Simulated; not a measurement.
Input

```yaml
crystal:
  lattice:
    - [-2.9766166927, 3.0060761142, 1.3328505719]
    - [3.0060761142, -2.9766166927, 1.3328505719]
    - [1.925091386, 1.925091386, -1.2788955876]
  atoms:
    - { symbol: Pd, position: [0.0010076031, 0.9989923969, 0.0], spin: 0.5 }
    - { symbol: Pd, position: [0.7489923969, 0.2510076031, 0.5], spin: 0.5 }
hamiltonian:
  xc: r2scan
  pseudopotentials:
    kind: paw
    paw:
      Pd: "pseudopotentials/Pd.paw"
basis:
  ecutwfc: 500
  fft_grid_basis: typed
kpoints:
  mp_grid: { grid: [22, 22, 19], shift: [0, 0, 0] }
magnetization:
  spin_polarized: true
scf:
  occupations: { method: fermi_dirac, width: 0.05 }
output:
  write_density: true
  write_potential: true
  elf: true
  volumetric_format: npy
```

Terminal output

```
Engine: dft, x86_64-unknown-linux-gnu
Pseudopotentials: kind: paw
Pseudopotential: Pd, paw, valence charge 18, recommended cutoff 500 eV (meta_gga) 
Functional definition: r2SCAN
  parameter k0 = 0.174
  parameter k1 = 0.065
  parameter a1 = 4.9479
  exchange = r2scan_x(k0 = k0, k1 = k1, a1 = a1)
  correlation = r2scan_c
Crystal: 2 atoms, lattice volume = 30.927 Å³
Basis set: ecut = 500 eV, 795 PW (Γ), exchange–correlation on 144×144×96 points (64 copies of the dense FFT grid, shifted against one another)
Bands: 23, of which v1, the nominal top of the filled ones, is band 18 counted from 1 (17 counted from 0)
Symmetry: 4 space group operations
Space group: C2/c (ITA 15), of the structure as read, at distance tolerance 3.1e-5 Å
Magnetic group: BNS 15.85 (UNI 92), of the structure as read, at distance tolerance 3.1e-5 Å
k-points: 2410 of 9196
Non-local potential: Pd, projectors of the file, l = 0: 2, l = 1: 2, l = 2: 2, l = 3: 1
PAW form: soft (Blöchl's): semilocal exchange-correlation on the pseudo side does not see the compensation charge
PAW frozen core: Pd, regenerated for the run's functional (the file was generated under x = pbe(κ = 0.804, μ = 0.2195149727645171), c = pbe(β = 0.06672455060314922))
PAW one-centre angular grid: Pd, 590 points (default); XC on 160 Gauss nodes
Initial density: superposition of atomic densities (chi_scale 0.1, normalization cell)
Starting moments: Σ|m| = 1 μB on 2 of 2 sites
Initial wavefunctions: pseudopotential atomic-orbital guess
Functional: x = r2scan, c = r2scan; τ floored in thin density (d = 2e-4 eV/Å³)
SCF iter   1: F=—  HF=-13972.266202 eV  |F-HF|=—  |Δ(HF+E_count)|=         —  Δρ=7.29e-2 (↑7.29e-2 ↓5.39e-2)  dr2=4.93e0  dr2_τ=2.41e-2  dr2_m=5.47e-2  M=0.610 μB ∫|m|=0.633 μB  β_m=0.30  ethr=3.10e-3  ⟨swp⟩=5.1  Hψ=445372  notcnv=0
spin=Collinear: Kerker preconditioning applied to the charge; magnetization (m = ρ↑ − ρ↓) channel mixes plain (no charge-response kernel on spin).
SCF iter   2: F=—  HF=-13971.376929 eV  |F-HF|=—  |Δ(HF+E_count)|=   8.89e-1  Δρ=4.31e-2 (↑4.31e-2 ↓3.12e-2)  dr2=1.66e0  dr2_τ=1.92e-2  dr2_m=3.19e-2  M=0.582 μB ∫|m|=0.610 μB  β_m=0.30  ethr=3.10e-3  ⟨swp⟩=2.9  Hψ=226518  notcnv=0  defer=1584  κ⁻¹=1.0e0(r=1)
spin-set hold released at iteration 2 (site moments show no strong build): the magnetisation degrees of freedom join the quasi-Newton model from the next iteration; the mixer history was kept
SCF iter   3: F=—  HF=-13971.055723 eV  |F-HF|=—  |Δ(HF+E_count)|=   3.21e-1  Δρ=1.56e-2 (↑1.25e-2 ↓1.56e-2)  dr2=8.19e-2  dr2_τ=8.83e-3  dr2_m=1.83e-2  M=0.562 μB ∫|m|=0.593 μB  β_m=1.01  ethr=3.10e-3  ⟨swp⟩=2.1  Hψ=179819  notcnv=0  defer=1584  κ⁻¹=1.3e-2(r=2)
SCF iter   4: F=—  HF=-13971.109806 eV  |F-HF|=—  |Δ(HF+E_count)|=   5.41e-2  Δρ=7.68e-3 (↑6.82e-3 ↓7.68e-3)  dr2=2.72e-2  dr2_τ=8.64e-4  dr2_m=5.25e-4  M=0.521 μB ∫|m|=0.569 μB  β_m=1.20  ethr=2.27e-4  ⟨swp⟩=2.0  Hψ=167985  notcnv=0  defer=1901  κ⁻¹=5.2e-3(r=3)
SCF iter   5: F=—  HF=-13971.126003 eV  |F-HF|=—  |Δ(HF+E_count)|=   1.62e-2  Δρ=3.72e-3 (↑3.24e-3 ↓3.72e-3)  dr2=6.42e-3  dr2_τ=1.94e-4  dr2_m=2.19e-4  M=0.493 μB ∫|m|=0.543 μB  β_m=1.20  ethr=7.56e-5  ⟨swp⟩=2.0  Hψ=128760  notcnv=0  defer=1901  κ⁻¹=1.7e-3(r=4)
SCF iter   6: F=—  HF=-13971.133147 eV  |F-HF|=—  |Δ(HF+E_count)|=   7.14e-3  Δρ=1.45e-3 (↑1.29e-3 ↓1.45e-3)  dr2=4.68e-4  dr2_τ=4.15e-5  dr2_m=2.04e-4  M=0.453 μB ∫|m|=0.494 μB  β_m=1.20  ethr=1.78e-5  ⟨swp⟩=2.5  Hψ=211448  notcnv=0  defer=1901  κ⁻¹=4.2e-5(r=5)
SCF iter   7: F=—  HF=-13971.134429 eV  |F-HF|=—  |Δ(HF+E_count)|=   1.28e-3  Δρ=9.90e-4 (↑8.84e-4 ↓9.90e-4)  dr2=1.94e-4  dr2_τ=2.12e-5  dr2_m=1.20e-4  M=0.415 μB ∫|m|=0.451 μB  β_m=1.20  ethr=1.30e-6  ⟨swp⟩=2.4  Hψ=186140  notcnv=0  defer=1901  κ⁻¹=1.8e-5(r=6)
SCF iter   8: F=—  HF=-13971.135846 eV  |F-HF|=—  |Δ(HF+E_count)|=   1.42e-3  Δρ=4.32e-4 (↑4.32e-4 ↓4.25e-4)  dr2=2.21e-5  dr2_τ=3.22e-6  dr2_m=3.91e-5  M=0.344 μB ∫|m|=0.373 μB  β_m=1.20  ethr=5.39e-7  ⟨swp⟩=2.0  Hψ=197190  notcnv=0  defer=1901  κ⁻¹=1.5e-6(r=7)
SCF iter   9: F=—  HF=-13971.136258 eV  |F-HF|=—  |Δ(HF+E_count)|=   4.12e-4  Δρ=4.15e-4 (↑4.15e-4 ↓3.83e-4)  dr2=1.41e-5  dr2_τ=3.15e-6  dr2_m=3.57e-5  M=0.326 μB ∫|m|=0.353 μB  β_m=1.20  ethr=6.15e-8  ⟨swp⟩=2.0  Hψ=174764  notcnv=0  defer=1901  κ⁻¹=6.8e-7(r=8)
SCF iter  10: F=—  HF=-13971.136853 eV  |F-HF|=—  |Δ(HF+E_count)|=   5.96e-4  Δρ=3.52e-4 (↑3.52e-4 ↓3.40e-4)  dr2=4.02e-6  dr2_τ=2.49e-6  dr2_m=3.09e-5  M=0.288 μB ∫|m|=0.311 μB  β_m=1.20  ethr=3.92e-8  ⟨swp⟩=2.1  Hψ=198591  notcnv=0  defer=1901  κ⁻¹=2.9e-7(r=8)
SCF iter  11: F=—  HF=-13971.137221 eV  |F-HF|=—  |Δ(HF+E_count)|=   3.68e-4  Δρ=2.57e-4 (↑2.26e-4 ↓2.57e-4)  dr2=1.59e-6  dr2_τ=1.12e-6  dr2_m=1.57e-5  M=0.238 μB ∫|m|=0.257 μB  β_m=1.20  ethr=1.12e-8  ⟨swp⟩=3.0  Hψ=238544  notcnv=0  defer=1901  κ⁻¹=1.1e-5(r=8)
SCF iter  12: F=—  HF=-13971.137395 eV  |F-HF|=—  |Δ(HF+E_count)|=   1.74e-4  Δρ=1.21e-4 (↑1.21e-4 ↓1.18e-4)  dr2=4.43e-7  dr2_τ=3.07e-7  dr2_m=3.76e-6  M=0.190 μB ∫|m|=0.206 μB  β_m=1.20  ethr=4.42e-9  ⟨swp⟩=3.0  Hψ=247103  notcnv=0  defer=1901  κ⁻¹=1.7e-5(r=8)
SCF iter  13: F=—  HF=-13971.137530 eV  |F-HF|=—  |Δ(HF+E_count)|=   1.35e-4  Δρ=1.12e-4 (↑1.12e-4 ↓9.64e-5)  dr2=5.27e-7  dr2_τ=2.00e-7  dr2_m=2.71e-6  M=0.157 μB ∫|m|=0.169 μB  β_m=1.20  ethr=1.23e-9  ⟨swp⟩=3.0  Hψ=249342  notcnv=0  defer=1901  κ⁻¹=1.8e-5(r=8)
SCF iter  14: F=—  HF=-13971.137562 eV  |F-HF|=—  |Δ(HF+E_count)|=   3.18e-5  Δρ=1.10e-4 (↑1.10e-4 ↓8.67e-5)  dr2=7.09e-7  dr2_τ=1.91e-7  dr2_m=2.32e-6  M=0.146 μB ∫|m|=0.158 μB  β_m=1.20  ethr=1.23e-9  ⟨swp⟩=3.0  Hψ=221739  notcnv=0  defer=1901  κ⁻¹=6.1e-5(r=8)
SCF iter  15: F=—  HF=-13971.137550 eV  |F-HF|=—  |Δ(HF+E_count)|=   1.22e-5  Δρ=1.32e-4 (↑1.32e-4 ↓1.16e-4)  dr2=6.65e-7  dr2_τ=3.12e-7  dr2_m=3.92e-6  M=0.154 μB ∫|m|=0.166 μB  β_m=1.20  ethr=1.23e-9  ⟨swp⟩=2.1  Hψ=198463  notcnv=0  defer=1901  κ⁻¹=7.4e-5(r=8)
SCF iter  16: F=—  HF=-13971.137615 eV  |F-HF|=—  |Δ(HF+E_count)|=   6.50e-5  Δρ=9.00e-5 (↑9.00e-5 ↓7.97e-5)  dr2=3.95e-7  dr2_τ=1.35e-7  dr2_m=1.80e-6  M=0.132 μB ∫|m|=0.142 μB  β_m=1.20  ethr=1.23e-9  ⟨swp⟩=3.0  Hψ=244400  notcnv=0  defer=1901  κ⁻¹=4.1e-4(r=8)
SCF iter  17: F=—  HF=-13971.137729 eV  |F-HF|=—  |Δ(HF+E_count)|=   1.14e-4  Δρ=6.61e-5 (↑6.52e-5 ↓6.61e-5)  dr2=3.51e-7  dr2_τ=9.44e-8  dr2_m=1.01e-6  M=0.080 μB ∫|m|=0.086 μB  β_m=1.20  ethr=1.10e-9  ⟨swp⟩=3.2  Hψ=283921  notcnv=0  defer=1901  κ⁻¹=2.5e-4(r=8)
SCF iter  18: F=—  HF=-13971.137708 eV  |F-HF|=—  |Δ(HF+E_count)|=   2.07e-5  Δρ=4.49e-5 (↑4.49e-5 ↓4.12e-5)  dr2=3.71e-7  dr2_τ=3.18e-8  dr2_m=2.94e-7  M=0.088 μB ∫|m|=0.095 μB  β_m=1.20  ethr=9.74e-10  ⟨swp⟩=2.4  Hψ=206251  notcnv=0  defer=1901  κ⁻¹=2.0e-4(r=8)
```

The calculation hadn't finished when its time ran out.
